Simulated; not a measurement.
Structure search for Te₃Pb₄Se

Method: DFT PBE, scalar-relativistic, plane waves, PAW. All cells share a 420 eV cutoff and Γ-centred k meshes spaced at most about 0.3 Å⁻¹ (2π included). No spin polarisation.

Formation energies are uncorrected and refer to the elements' standard structures at the same level.

These are static total energies at zero pressure. Only the structures computed here compete, so a lower one can exist. These runs have no spin–orbit coupling, which can matter for Pb and Te. Kohn–Sham gaps at this level usually fall short of measured ones. The missing spin–orbit coupling can work the other way here. The reference forms of Se and Te are held partly by dispersion forces, which this level lacks.

Invented guesses were relaxed alike, and ends that match in structure were merged. ΔE counts from the first row. Coordination counts Se or Te atoms around Pb (for each partner element, those within 1.25 times its shortest distance or 1.15 times the sum of covalent radii, where it is the nearest in units of that sum or under 1.3; a plus sign parts groups by distance over the sum of covalent radii; a slash parts the counts of unlike sites). The ends were matched against large subsets of the Crystallography Open Database and the Materials Project, so a missing match doesn't prove that a structure is unreported.

```
#                                        reached from  type and space group  atoms  Å³/atom  coordination  ΔE (meV/atom)  gap on mesh (eV)  in databases
1  a relaxed cell, shaken at random and relaxed again         Fmm2 (No. 42)      8     34.6      Pb 5+1/6              0              0.63      no match
2                Te and Se ordered on rock salt sites      I4/mmm (No. 139)      8     34.2          Pb 6              4              0.44      no match
3                Te and Se ordered on rock salt sites      P4/mmm (No. 123)      8     34.2          Pb 6              4              0.44      no match
4                Te and Se ordered on rock salt sites       Pm-3m (No. 221)      8     34.2          Pb 6              9              0.20      no match
```

The lowest: Space group Fmm2 (No. 42), orthorhombic, a = 9.197 Å, b = 12.961 Å, c = 9.287 Å. Te on a site of symmetry 2 has 6 Pb at 3.22–3.32 Å; Te on a site of symmetry mm2 has 6 Pb at 3.23–3.34 Å; Pb on its first site has 1 Se at 2.96 Å, 4 Te at 3.23–3.33 Å and 1 Se at 3.57 Å; Pb on its second site is surrounded by 1 Se at 3.14 Å and 5 Te at 3.22–3.34 Å; Se has 2 Pb at 2.96 Å, 2 Pb at 3.14 Å and 2 Pb at 3.57 Å. Its energy over the elements is −0.434 eV/atom. A negative formation energy is needed for stability but isn't enough: competing phases decide. An observed structure of this formula, if there is one, may be missing.

```cif
data_structure
_symmetry_space_group_name_H-M 'Fmm2'
_symmetry_Int_Tables_number 42
_cell_length_a 9.1967
_cell_length_b 12.9606
_cell_length_c 9.2871
_cell_angle_alpha 90.000
_cell_angle_beta 90.000
_cell_angle_gamma 90.000
_cell_volume 1106.97
loop_
_atom_site_label
_atom_site_type_symbol
_atom_site_symmetry_multiplicity
_atom_site_Wyckoff_symbol
_atom_site_fract_x
_atom_site_fract_y
_atom_site_fract_z
_atom_site_occupancy
Te1 Te 8 b 0.25000 0.25000 0.24234 1
Te2 Te 4 a 0.50000 0.00000 0.49405 1
Pb1 Pb 8 d 0.26512 0.00000 0.76676 1
Pb2 Pb 8 c 0.50000 0.24228 0.00021 1
Se1 Se 4 a 0.50000 0.00000 0.98529 1
```

The second: Space group I4/mmm (No. 139), tetragonal, a = 6.496 Å, c = 12.965 Å. Around Te on a site of symmetry -4m2 lie 6 Pb at 3.24–3.25 Å; Te on a site of symmetry 4/mmm is surrounded by 6 Pb at 3.25–3.37 Å; around Pb on a site of symmetry mmm lie 4 Te at 3.24–3.25 Å and 2 Se at 3.25 Å; Se is surrounded by 6 Pb at 3.11–3.25 Å; 1 more site not described. Counting Se or Te atoms around Pb, the first has Pb 5+1/6 and the second has Pb 6. Cells relaxed within their symmetry can be saddle points.

```yaml
crystal:
  lattice:
    - [-3.24810, 3.24810, 6.48258]
    - [3.24810, -3.24810, 6.48258]
    - [3.24810, 3.24810, -6.48258]
  atoms:
    - { symbol: Te, position: [0.75000, 0.25000, 0.50000] }
    - { symbol: Te, position: [0.25000, 0.75000, 0.50000] }
    - { symbol: Te, position: [0.00000, 0.00000, 0.00000] }
    - { symbol: Pb, position: [0.00000, 0.50000, 0.50000] }
    - { symbol: Pb, position: [0.73984, 0.73984, 0.00000] }
    - { symbol: Pb, position: [0.50000, 0.00000, 0.50000] }
    - { symbol: Pb, position: [0.26016, 0.26016, 0.00000] }
    - { symbol: Se, position: [0.50000, 0.50000, 0.00000] }
```

Some candidate types were left out of the draw beforehand, so a known form may be missing.
